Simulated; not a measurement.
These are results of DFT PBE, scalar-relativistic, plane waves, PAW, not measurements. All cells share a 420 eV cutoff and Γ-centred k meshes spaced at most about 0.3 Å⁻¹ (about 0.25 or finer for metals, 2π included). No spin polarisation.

Each guess is relaxed in cell and atoms at zero pressure, on a coarse mesh first where it starts far from rest and then on a converged one. The steps can't lower the symmetry of the start, but it can rise. Energies are static (0 K, no zero-point motion).

Two unrelaxed guesses for Sr3Al2O:

A.

```
Sr Al O
1.0
     4.21058    0.00000    0.00000
    -2.10529    3.64647    0.00000
     0.00000    0.00000    7.33997
Sr Al O
3 2 1
Direct
  0.66667 0.33333 0.35293
  0.33333 0.66667 0.64707
  0.00000 0.00000 0.50000
  0.66667 0.33333 0.69023
  0.33333 0.66667 0.30977
  0.00000 0.00000 0.00000
```

B.

```
Sr Al O
1.0
     2.89070    1.66895    4.65277
    -2.89070    1.66895    4.65277
     0.00000   -3.33790    4.65277
Sr Al O
3 2 1
Direct
  0.00000 0.50000 0.50000
  0.50000 0.50000 0.00000
  0.50000 0.00000 0.50000
  0.12356 0.12356 0.12356
  0.87644 0.87644 0.87644
  0.50000 0.50000 0.50000
```

Problem. Where do they end, and which end is lower?

Solution. B ends lower, by 0.32 eV/atom. A: P-3m1 at 18.8 Å³/atom → P-3m1 at 25.9 Å³/atom; B: R-3m at 22.4 Å³/atom → R-3m at 27.3 Å³/atom. Counting Al or Sr atoms around O (for each partner element, those within 1.25 times its shortest distance or 1.15 times the sum of covalent radii, where it is the nearest in units of that sum or under 1.3; a plus sign parts groups by distance over the sum of covalent radii), the end of A has O 6+2 and the end of B has O 6. End of A. Conventional cell: a = 5.055 Å, c = 7.028 Å. Sr on a site of symmetry 3m has 3 O at 3.04 Å, 5 Al at 3.35–3.68 Å, 3 Sr at 3.40 Å and 3 Sr at 3.94 Å; around Al lie 3 Sr at 3.00 Å, 3 Al at 3.24 Å and 5 Sr at 3.35–3.68 Å; around O lie 6 Sr at 3.04 Å and 2 Sr at 3.51 Å; 1 more site not described. End of B. Conventional cell: a = 7.220 Å, c = 10.881 Å. Sr has 2 O at 2.76 Å, 2 Al at 3.20 Å, 4 Sr at 3.61 Å, 4 Al at 3.80 Å and 4 Sr at 4.18 Å; Al has 1 Al at 2.39 Å and 3 Sr at 3.20 Å; O is surrounded by 6 Sr at 2.76 Å.

Ends held by symmetry can be saddle points. A magnetic state wasn't ruled out in cells without spin, among them R-3m.
